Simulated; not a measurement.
A crystal relaxed with r2SCAN in a PAW code has space group P4/mmm (No. 123) and a = 3.888 Å, c = 5.178 Å.

```tsv
atom	site	x	y	z
F	1a	0.0000	0.0000	0.0000
Xx	1b	0.0000	0.0000	0.5000
I	1d	0.5000	0.5000	0.5000
Xx	1c	0.5000	0.5000	0.0000
```

The r2SCAN gap is direct at R: 4.81 eV. The HSE06 gap is direct at R: 5.28 eV. Meshes: r2SCAN 6×6×6, HSE06 4×4×4. r2SCAN's ε∞ is 3.0 along x and y, 2.6 along z.

Q: Which element is Xx?
A. Cs
B. Li
C. Rb
D. Cu

A: B. Xx is Li: Li2IF as one 4-atom ordering (P4/mmm) on the rocksalt lattice. F has 6 Li at 2.59–2.75 Å; Li has 2 F at 2.59 Å and 4 I at 2.75 Å; I has 6 Li at 2.59–2.75 Å; Li has 2 I at 2.59 Å and 4 F at 2.75 Å.

No spin polarisation. The prototype was imposed, so other structures may be more stable.

No spin-orbit coupling is included; it can move band edges with weight on the heavy atoms by tenths of an eV.

The meshes of the hybrids are coarse, so their gaps aren't converged to the digits shown.

Time and hardware: 7 timed runs behind this (inputs of 4 atoms) took 3.5 to 65 s of wall time each (median 29 s), on 2 threads of Arm Neoverse V2. The hosts were shared with other jobs. The program was a development build.
